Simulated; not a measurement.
Molecular dynamics on a 2×2×2 supercell (16 atoms) of BAs (rocksalt), relaxed with r2SCAN. Forces come from PBEsol: Langevin thermostat and barostat (NPT), 2200 K, steps of 1 fs. Computed, non-magnetic; the trajectory is short and the cell small, so nothing here is a converged average. The structure comes from a prototype and may be hypothetical.

```yaml
crystal:
  lattice:
    - [0.0, 4.6105746354, 4.6105746354]
    - [4.6105746354, 0.0, 4.6105746354]
    - [4.6105746354, 4.6105746354, 0.0]
  atoms:
    - { symbol: B, position: [0.0, 0.0, 0.0] }
    - { symbol: As, position: [0.25, 0.25, 0.25] }
    - { symbol: B, position: [0.0, 0.0, 0.5] }
    - { symbol: As, position: [0.25, 0.25, 0.75] }
    - { symbol: B, position: [0.0, 0.5, 0.0] }
    - { symbol: As, position: [0.25, 0.75, 0.25] }
    - { symbol: B, position: [0.0, 0.5, 0.5] }
    - { symbol: As, position: [0.25, 0.75, 0.75] }
    - { symbol: B, position: [0.5, 0.0, 0.0] }
    - { symbol: As, position: [0.75, 0.25, 0.25] }
    - { symbol: B, position: [0.5, 0.0, 0.5] }
    - { symbol: As, position: [0.75, 0.25, 0.75] }
    - { symbol: B, position: [0.5, 0.5, 0.0] }
    - { symbol: As, position: [0.75, 0.75, 0.25] }
    - { symbol: B, position: [0.5, 0.5, 0.5] }
    - { symbol: As, position: [0.75, 0.75, 0.75] }
kpoints:
  mp_grid: { grid: [2, 2, 2] }
hamiltonian:
  xc: pbesol
scf:
  occupations: { method: fermi_dirac, width: 0.19 }
md:
  ensemble: npt_langevin
  temperature: 2200
  timestep: 1.0
  n_steps: 20
  initial_velocities: maxwell_boltzmann
  seed: 6195
```

Run as `dft run input.yaml --threads 4 --pin off --max-ram 3686MiB --backend cpu --events-out ev --progress --plain --runs-dir out`. Wall time 48 s on 4 threads of Arm Neoverse V1 (shared host); peak host memory 0.82 GiB.

```csv
step,t (fs),T (K),free energy F from step 0 (meV/atom),kinetic energy (meV/atom),pressure (GPa),volume (Å³/atom),largest force (eV/Å)
0,0,2062,0.0,266.6,2.17,12.25,0.00
1,1,2216,0.1,286.5,2.36,12.25,0.13
2,2,2211,0.5,285.8,2.40,12.25,0.25
3,3,2265,1.5,292.8,2.54,12.25,0.36
4,4,2382,3.2,307.8,2.82,12.25,0.46
5,5,2323,6.0,300.3,2.97,12.25,0.54
6,6,2141,9.8,276.7,3.02,12.25,0.70
7,7,2045,14.8,264.4,3.22,12.26,0.97
8,8,2203,21.3,284.7,3.76,12.26,1.31
9,9,2178,29.3,281.5,4.15,12.26,1.73
10,10,2108,39.1,272.5,4.55,12.27,2.25
11,11,1987,50.6,256.9,4.97,12.27,2.87
12,12,1902,63.7,245.9,5.46,12.28,3.56
13,13,1850,77.7,239.2,6.00,12.28,4.25
14,14,1742,91.9,225.1,6.45,12.29,4.90
15,15,1533,105.7,198.2,6.74,12.29,5.47
16,16,1382,118.5,178.6,7.02,12.30,5.94
17,17,1285,129.6,166.1,7.23,12.32,6.28
18,18,1247,136.5,161.1,7.34,12.34,6.42
19,19,1137,138.8,146.9,7.18,12.36,6.34
20,20,1178,137.6,152.3,7.05,12.38,6.08
```

The temperature starts at 2062 K, is lowest at step 19 (1137 K, 19 fs) and ends at 1178 K. The thermostat hasn't had time to restore it. The atoms start on their lattice sites with kinetic energy alone, so much of it first passes into potential energy.

Positions (Å) and forces (eV/Å) at step 20:
```
cell (Å): 0.000 4.626 4.626; 4.626 0.000 4.626; 4.626 4.626 0.000
B   -0.199  -0.208   0.030    -0.498  -0.095  -0.197
As   2.321   2.220   2.305    -0.385   0.664  -0.827
B    2.128   2.136  -0.120     0.441   0.312   0.328
As   4.604   4.770   2.304     0.429  -0.698  -2.066
B    2.314  -0.236   2.249     0.032   1.219   0.304
As   4.533   2.335   4.685     0.222   0.990  -3.140
B    4.910   2.143   2.562    -0.530  -0.502  -1.131
As   6.923   4.809   4.583     0.290  -1.409   0.380
B   -0.065   2.158   1.936     0.575   0.457   2.609
As   2.278   4.546   4.580    -0.391   5.533  -0.395
B    2.091   4.535   2.274     0.287   0.086  -0.478
As   4.832   6.939   4.750    -0.132   0.091   0.424
B    2.381   2.767   4.487    -0.590  -6.029  -0.503
As   4.480   4.530   6.862     0.563  -0.295   0.820
B    4.377   4.624   4.203     0.359   0.277   2.544
As   7.040   6.943   6.952    -0.671  -0.599   1.327
```
